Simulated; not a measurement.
This AlH3 structure is the end of a relaxation. The cell was found from a structure generator's guess, not taken from experiment.

Theory: DFT PBE, scalar-relativistic, plane waves, PAW. Cutoff 420 eV, Γ-centred mesh, Gaussian smearing, no spin polarisation.

```
CELL_PARAMETERS angstrom
6.58080 0.00000 0.00000
-3.29040 5.69914 0.00000
0.00000 0.00000 3.42976
ATOMIC_POSITIONS crystal
Al 0.50000 0.00000 0.00000
Al 0.50000 0.50000 0.00000
Al 0.00000 0.50000 0.00000
H 0.50000 0.00000 0.50000
H 0.58709 0.79355 0.00000
H 0.41291 0.20645 0.00000
H 0.20645 0.79355 0.00000
H 0.79355 0.20645 0.00000
H 0.50000 0.50000 0.50000
H 0.20645 0.41291 0.00000
H 0.79355 0.58709 0.00000
H 0.00000 0.50000 0.50000
```

Energies over the elements count from the elements' standard structures at the same level (H₂ as a molecule), with no fitted energy shifts.

Task: What space group does it have?

Result: P6/mmm (No. 191). Conventional cell: a = 6.581 Å, c = 3.430 Å. Around Al lie 6 H at 1.71–1.72 Å; around H on a site of symmetry mmm lie 2 Al at 1.71 Å; around H on a site of symmetry mm2 lie 2 Al at 1.72 Å.

Task: What is its formation energy per atom?

Result: −0.002 eV/atom. The formation energy is too near zero to say whether this cell lies below the elements.

Task: Is it a metal?

Result: No, the gap on the 6×6×8 mesh is 2.22 eV.

Task: From what recipe could a structure generator have reached it?

Result: One such recipe: 6-connected net, bridging atoms on its edges (P6/mmm, No. 191). Other recipes can lead to the same cell.

The last run used a 6×6×8 mesh (in the run's order of axes) for its 12-atom cell and Gaussian smearing of 0.02 eV. Kohn–Sham gaps at this level usually fall short of measured ones. With hydrogen, zero-point motion can shift formation energies by some tens of meV/atom. A later test with randomly moved atoms came back to the same energy, though modes that don't fit the test's cell weren't probed.

Wall time of the runs with 12 atoms in the input, where recorded: PBE single point, 2.5 s; PBE cell relaxation (2 runs), 11 to 13 s each. They ran on one thread of Arm Neoverse V2. Launch command: `dft run input.yaml --threads 1 --pin off --max-ram 2048MiB --backend cpu --events-out ev --progress --plain --runs-dir out`. Each time covers all that its run computed. The hosts were shared, so the times are rough. The program was a development build.
